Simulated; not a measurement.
This run works on a generated trial structure, not on a known crystal.

Input and command of a plane-wave DFT calculation:

```yaml
crystal:
  lattice:
    - [3.0011156432, -2.9900109163, 0.0755620505]
    - [3.0011156432, 2.9900109163, 0.0755620505]
    - [-1.2671210867, 0.0, 7.0110071088]
  atoms:
    - { symbol: Tm, position: [0.9828464009, 0.0171535991, 0.0] }
    - { symbol: In, position: [0.2987019882, 0.7012980118, 0.5] }
    - { symbol: F, position: [0.4834443224, 0.0136532583, 0.9905591757] }
    - { symbol: F, position: [0.0604616348, 0.0535901078, 0.2982020664] }
    - { symbol: F, position: [0.9464098922, 0.9395383652, 0.7017979336] }
    - { symbol: F, position: [0.9863467417, 0.5165556776, 0.0094408243] }
basis:
  ecutwfc: 690
kpoints:
  mp_grid: { grid: [6, 6, 4] }
hamiltonian:
  xc: pbe
  pseudopotentials:
    kind: paw
    paw: { Tm: "pseudopotentials/pbe/nc/lanthanide_3plus/Tm.nc.paw" }
scf:
  occupations: { method: gaussian, width: 0.02 }
output:
  forces: true
  stress: true
  eigenvalues: true
relax:
  adjacent_minimum: "off"
  f_tol: 0.01
  max_steps: 30
  cell: { stress_tol: 0.1, fix: [volume] }
```

```bash
dft run input.yaml --threads 1 --pin off --max-ram 2816MiB --backend cpu --events-out ev --progress --plain --runs-dir out
```

Processor: Arm Neoverse V1, 1 thread, on a host shared with other jobs.

Task: Estimate time, memory and problem size.

Result: About 4.5 min, peak memory 0.59 GiB. It solves 32 bands at 47 k points (after reduction by symmetry) with about 5203 plane waves, in 48 SCF iterations over 7 ionic steps.

With its 4f electrons in the core of a norm-conserving potential, the lanthanide is trivalent by construction, without f bands, f moments or other valences.
